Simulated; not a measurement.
## Calculated with an electronic-structure code: KCuSe, settings compared

The input file (plane waves):

```yaml
crystal:
  lattice:
    - [2.710062, 4.69396, 0.0]
    - [-2.710062, 4.69396, 0.0]
    - [0.0, 0.0, 8.90155]
  atoms:
    - { symbol: K, position: [0.0, 0.0, 0.0] }
    - { symbol: K, position: [0.0, 0.0, 0.5] }
    - { symbol: Cu, position: [0.6667, 0.6666, 0.25] }
    - { symbol: Cu, position: [0.3334, 0.3333, 0.75] }
    - { symbol: Se, position: [0.3333, 0.3334, 0.25] }
    - { symbol: Se, position: [0.6666, 0.6667, 0.75] }
  symmetry: { tolerance: 0.0003 }
kpoints:
  mp_grid: { grid: [4, 4, 2], shift: [0, 0, 0] }
magnetization:
  spin_polarized: false
scf:
  occupations: { method: fermi_dirac }
hamiltonian:
  pseudopotentials: { kind: paw }
  xc: r2scan
basis:
  ecutwfc: 500
output:
  forces: true
  stress: true
  eigenvalues: true
relax:
  max_steps: 40
  cell: {}
```

The command:

```bash
dft run input.yaml --threads 1 --pin off --max-ram 2560MiB --backend cpu --events-out ev --progress --plain --runs-dir out
```

Origin of the cell: a known structure type with other elements, at an estimated volume, so it need not be a known compound.

The smearing width isn't typed, so it takes its default of 0.1 eV.

Output of this run (shortened):

```
Warning: the atoms were moved onto the symmetric positions of the space group found under crystal.symmetry.tolerance 3.0e-4 (fractional; no operation is sought that the atoms, as they stand i […]
Pseudopotentials: kind: paw
Pseudopotential: K, paw, valence charge 9, recommended cutoff 500 eV (meta_gga), K.paw
Pseudopotential: Cu, paw, valence charge 19, recommended cutoff 500 eV (meta_gga), Cu.paw
Pseudopotential: Se, paw, valence charge 16, recommended cutoff 500 eV (meta_gga), Se.paw
Functional definition: r2SCAN
  exchange = r2scan_x(k0 = k0, k1 = k1, a1 = a1)
  correlation = r2scan_c
Crystal: 6 atoms, lattice volume = 226.472 Å³
Basis set: ecut = 500 eV, 5697 PW (Γ), exchange–correlation on 160×160×288 points (64 copies of the dense FFT grid, shifted against one another)
Bands: 53, of which v1, the nominal top of the filled ones, is band 44 counted from 1 (43 counted from 0)
[… 12 lines left out …]
Initial density: superposition of atomic densities (neutral atoms: chi_scale 0, normalization atom), corrected by the library's trained network
Functional: x = r2scan, c = r2scan; τ floored in thin density (d = 2e-4 eV/Å³)
SCF iter   1: F=—  HF=-27303.870173 eV  Δρ=1.80e-2  dr2=4.57e-1  dr2_τ=4.08e-3  defer=3
SCF iter   2: F=—  HF=-27303.851469 eV  Δρ=1.11e-2  dr2=1.74e-1  dr2_τ=4.22e-3  defer=17
SCF iter   3: F=—  HF=-27303.801039 eV  Δρ=4.58e-3  dr2=3.34e-2  dr2_τ=6.20e-4  defer=17
SCF iter   4: F=—  HF=-27303.797153 eV  Δρ=2.47e-3  dr2=8.83e-3  dr2_τ=1.17e-4  defer=17
SCF iter   5: F=—  HF=-27303.795346 eV  Δρ=1.79e-4  dr2=1.03e-4  dr2_τ=1.75e-6  defer=17
SCF iter   6: F=—  HF=-27303.795399 eV  Δρ=1.69e-4  dr2=4.01e-5  dr2_τ=2.59e-7  defer=17
SCF iter   7: F=—  HF=-27303.795482 eV  Δρ=4.20e-5  dr2=2.16e-6  dr2_τ=6.15e-8  defer=17
SCF iter   8: F=—  HF=-27303.795482 eV  Δρ=9.85e-6  dr2=2.26e-7  dr2_τ=3.55e-9  defer=17
SCF iter   9: F=-27303.795482 eV  HF=-27303.795482 eV  Δρ=9.37e-7  dr2=1.79e-9  dr2_τ=4.73e-10
relax step   1: F+E_penalty+E_count = -27303.795482 eV  Δ(F+E_penalty+E_count) = +0.000e0 eV  max|allowed force component| = 5.281e-17 eV/Å  Δτ_max = 0.0000 Å  P = -6.846 GPa  Ω = 226.472 Å³ […]
relax step   2: F+E_penalty+E_count = -27305.118488 eV  Δ(F+E_penalty+E_count) = -1.323e0 eV  max|allowed force component| = 7.440e-17 eV/Å  Δτ_max = 0.0000 Å  P = -7.058 GPa  Ω = 203.634 Å³ […]
relax step   3: F+E_penalty+E_count = -27306.368640 eV  Δ(F+E_penalty+E_count) = -1.250e0 eV  max|allowed force component| = 8.943e-17 eV/Å  Δτ_max = 0.0000 Å  P = -6.720 GPa  Ω = 182.304 Å³ […]
relax step   4: F+E_penalty+E_count = -27307.453632 eV  Δ(F+E_penalty+E_count) = -1.085e0 eV  max|allowed force component| = 1.241e-16 eV/Å  Δτ_max = 0.0000 Å  P = -5.341 GPa  Ω = 162.856 Å³ […]
relax step   5: F+E_penalty+E_count = -27308.194933 eV  Δ(F+E_penalty+E_count) = -7.413e-1 eV  max|allowed force component| = 5.551e-17 eV/Å  Δτ_max = 0.0000 Å  P = -2.121 GPa  Ω = 145.834 Å³ […]
relax step   6: F+E_penalty+E_count = -27308.416542 eV  Δ(F+E_penalty+E_count) = -2.216e-1 eV  max|allowed force component| = 2.591e-16 eV/Å  Δτ_max = 0.0000 Å  P = +2.121 GPa  Ω = 137.066 Å³ […]
relax step   7: F+E_penalty+E_count = -27308.461441 eV  Δ(F+E_penalty+E_count) = -4.490e-2 eV  max|allowed force component| = 4.857e-17 eV/Å  Δτ_max = 0.0000 Å  P = -0.130 GPa  Ω = 144.709 Å³ […]
relax step   8: F+E_penalty+E_count = -27308.461871 eV  Δ(F+E_penalty+E_count) = -4.306e-4 eV  max|allowed force component| = 1.126e-16 eV/Å  Δτ_max = 0.0000 Å  P = +0.005 GPa  Ω = 144.525 Å³ […]
relax step   9: F+E_penalty+E_count = -27308.458929 eV  Δ(F+E_penalty+E_count) = +2.942e-3 eV  max|allowed force component| = 1.419e-16 eV/Å  Δτ_max = 0.0000 Å  P = -0.014 GPa  Ω = 144.525 Å³  stress off target by 2.41e-2 GPa […]
SCF 9 converged in 7 iterations: F = -27308.458929 eV  dr2 = 2.96e-11
basis re-selected at this cell: Δ(F+E_penalty+E_count) = +2.942e-3 eV, ΔP = -0.020 GPa vs the last step (what re-selecting the basis moved, of the pressure what is left beyond the Pulay corre […]
SCF converged after 7 iterations
Free energy (F): -27308.458929 eV
Harris-Foulkes:  -27308.458929 eV  (|F-HF|=1.46e-11)
Internal energy: -27308.453389 eV  (E = F + TS)
E sigma→0 (E₀):  -27308.456159 eV
Entropy (-TS):   -0.005540 eV (-0.923 meV/atom)
Fermi energy:    8.352177 eV
--- Per-component energies (eV) ---
  E_band       = -2048.652035
  E_kinetic    = 1349.414607
  E_local      = -18514.566792  (includes V_loc(G=0)·N_el)
  E_nonlocal   = -354.401853
  E_hartree    = 8452.380936
  E_xc         = -630.655829
  E_vxc        = -830.937490  (∫ρ·V_xc dr)
  E_paw        = -8800.661911  (= ΣΔE_a)
  E_vpaw       = -653.077628  (= ΣTr[D̂ρ^β])
  E_aug_tail   = -0.000127  (compensation charges beyond the density's cutoff)
  E_vtau       = 50.155957  (kinetic-family band-sum trace: ∫τ·v_τ [+ j·A + Jᵃ·Aᵃ] dr)
  E_ewald      = -8805.438293
  E_core_change = -4.524127  (= ΣΔE_core)
  E_smearing   = -0.005540  (= −TS)
  Σ components = -27308.458929   (vs F -27308.458929, Δ=0.00e0)
--- Forces (eV/Å), atoms counted from 1 ---
  atom   1  K      0.000000    -0.000000     0.000000
  atom   2  K      0.000000     0.000000    -0.000000
  atom   3  Cu     0.000000    -0.000000     0.000000
  atom   4  Cu     0.000000     0.000000    -0.000000
  atom   5  Se     0.000000     0.000000    -0.000000
  atom   6  Se     0.000000    -0.000000     0.000000
  max |Σ_I F_I| component: 3.70e-17 eV/Å
--- Stress (GPa, compression-positive) ---
       -0.009665      -0.000000      -0.000000
       -0.000000      -0.009665       0.000000
       -0.000000       0.000000      -0.024090
  P = ⅓ Tr σ = -0.0145 GPa (-0.145 kbar)
--- Relaxed structure (8 steps of the walk, 8 accepted, 1 SCFs on fresh bases) ---
  F+E_penalty+E_count = -27308.458929 eV   max|allowed force component| = 1.419e-16 eV/Å   (the final SCF, on the basis selected at the relaxed cell)
  cell:  # Å, volume = 144.5251 Å³
    - [2.081163, 3.604680, 0.0]
    - [-2.081163, 3.604680, 0.0]
    - [0.0, 0.0, 9.632534]
  atoms:
    - { symbol: K, position: [0.0, 0.0, 0.0] }
    - { symbol: K, position: [0.0, 0.0, 0.5] }
    - { symbol: Cu, position: [0.666667, 0.666667, 0.25] }
    - { symbol: Cu, position: [0.333333, 0.333333, 0.75] }
    - { symbol: Se, position: [0.333333, 0.333333, 0.25] }
    - { symbol: Se, position: [0.666667, 0.666667, 0.75] }
```

The same input was run again with these changes:

1. `scf.mixing.preconditioner` default → kerker; `scf.eigensolver.kind` default → davidson
2. `relax.f_tol` default → 0.005; `relax.max_displacement` default → 0.3; `hamiltonian.dispersion` default → d3bjatm
3. `scf.lower_state_search` default → "off"; `relax.f_tol` default → 0.02; `relax.max_displacement` default → 0.05; `hamiltonian.dispersion` default → d3bjatm
4. `relax.f_tol` default → 1.0e-09; `relax.max_steps` 40 → 30; `scf.max_iter` default → 50

```json
{"run": "base", "end": "converged", "SCF iterations": "76", "volume (Å³/atom)": "24.09", "max force component (eV/Å)": "0.000", "moment (μB)": "–", "ΔE(σ→0) (meV/atom)": "0"}
{"run": "1", "end": "converged", "SCF iterations": "88", "volume (Å³/atom)": "24.09", "max force component (eV/Å)": "0.000", "moment (μB)": "–", "ΔE(σ→0) (meV/atom)": "0.00"}
{"run": "2", "end": "converged", "SCF iterations": "89", "volume (Å³/atom)": "23.56", "max force component (eV/Å)": "0.000", "moment (μB)": "–", "ΔE(σ→0) (meV/atom)": "–"}
{"run": "3", "end": "converged", "SCF iterations": "78", "volume (Å³/atom)": "23.58", "max force component (eV/Å)": "0.000", "moment (μB)": "–", "ΔE(σ→0) (meV/atom)": "–"}
{"run": "4", "end": "converged", "SCF iterations": "76", "volume (Å³/atom)": "24.09", "max force component (eV/Å)": "0.000", "moment (μB)": "–", "ΔE(σ→0) (meV/atom)": "0.00"}
```

Energies are compared only where functional, datasets, charge and starting cell are the same.

Caveats of the base run: no moments, though an odd count or open d shells may carry them; the k mesh is coarse if the cell is a metal; the relaxation held the start's symmetry, so the end may be a saddle point.

The base run ran for 55 s on 1 thread of AMD EPYC 9R45 96-Core Processor (Zen 5), on a shared host, peak memory 1.1 GiB, from the program's own first density.
